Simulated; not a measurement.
ThPb3 under several functionals and dispersion corrections (calculated)

Starting cell:

```
Th Pb
1.0
     4.85500    0.00000    0.00000
     0.00000    4.85500    0.00000
     0.00000    0.00000    4.85500
Th Pb
1 3
Direct
  0.00000 0.00000 0.00000
  0.00000 0.50000 0.50000
  0.50000 0.50000 0.00000
  0.50000 0.00000 0.50000
```

Plane waves and PAW, scalar-relativistic (no spin–orbit coupling), 6×6×6 k-mesh. No spin polarisation. In the setting of the table the starting cell (space group Pm-3m) has 4.855 × 4.855 × 4.855 Å. Each functional was followed to zero pressure by scaling the cell, shape and atoms held, then fitted over four more volumes within ±4 % of it. The measured volume is 28.61 Å³/atom.

Task: What cell, stiffness and gap does each give?

Result: 
```
         functional  V0 (Å³/atom)  against the measured volume (%)                     cell  B0 (GPa)  B′ from the pressures               gap on the mesh  cutoff (eV)
          RPBE + D4         28.55                             -0.2  4.852 × 4.852 × 4.852 Å        62                    4.8  zero (metallic on this mesh)          420
        r2SCAN + D4         28.93                             +1.1  4.873 × 4.873 × 4.873 Å        65                    4.5  zero (metallic on this mesh)          500
r2SCAN + D3(BJ)-ATM         28.87                             +0.9  4.869 × 4.869 × 4.869 Å        66                    4.5  zero (metallic on this mesh)          500
```

The volumes span 1.3 %, from RPBE + D4 to r2SCAN + D4. The stiffness doesn't follow the volume steadily: stiffest r2SCAN + D3(BJ)-ATM (66 GPa at 28.87 Å³/atom), softest RPBE + D4 (62 GPa at 28.55 Å³/atom), yet r2SCAN + D3(BJ)-ATM is stiffer than RPBE + D4 in a larger cell (66 against 62 GPa). Nearest to the measured volume is RPBE + D4 (-0.2 %); the calculation has no thermal expansion or zero-point motion. Of 5 runs of this kind 2 are left out: 2 are in doubt (a loose fit, a gap or moment that comes and goes along the fit, no cell at zero pressure, a state that may not be the lowest or a known fault).

Caveats: pairwise dispersion coefficients are little tested past Rn.

Points behind the fit for RPBE + D4:

| V (Å³/atom) | E − Emin (meV/atom) | P (GPa) |
| --- | --- | --- |
| 27.418 | 9.45 | 2.83 |
| 27.989 | 2.22 | 1.33 |
| 28.560 | 0.00 | 0.00 |
| 29.131 | 2.20 | -1.18 |
| 29.702 | 8.36 | -2.24 |

All three treatments give a metal with a volume close to experiment. Metallicity is expected here: the broad Th 6d and Pb 6p bands overlap and hybridise, while the Th 5f states lie largely above the Fermi level. This d–p mixing probably also explains why the compound is stiffer than elemental lead.

With r2SCAN, exchanging one dispersion correction for the other hardly changes the volume or the stiffness, so the choice between these two corrections matters little. RPBE + D4 combines the smallest cell with the lowest bulk modulus, against the usual tendency of a compressed lattice to stiffen. Equilibrium volume and curvature thus respond differently to the balance between semilocal exchange and dispersion attraction. Since RPBE by itself tends to underbind, its near-exact volume probably reflects compensation by the added attraction and is weak evidence for a better description of the bonding. Without a measured bulk modulus, the agreement in volume can't decide which stiffness is more reliable.

Timing: 18 of the runs behind this (inputs of 4 atoms) needed 1.4 to 4.1 s of wall time each (median 3.5 s), on 4 threads of Arm Neoverse V1. Launch command: `dft run input.yaml --threads 4 --pin off --max-ram 6144MiB --backend cpu --events-out ev --progress --plain --runs-dir out`. The hosts were shared, so the times are rough. The program was a development build.
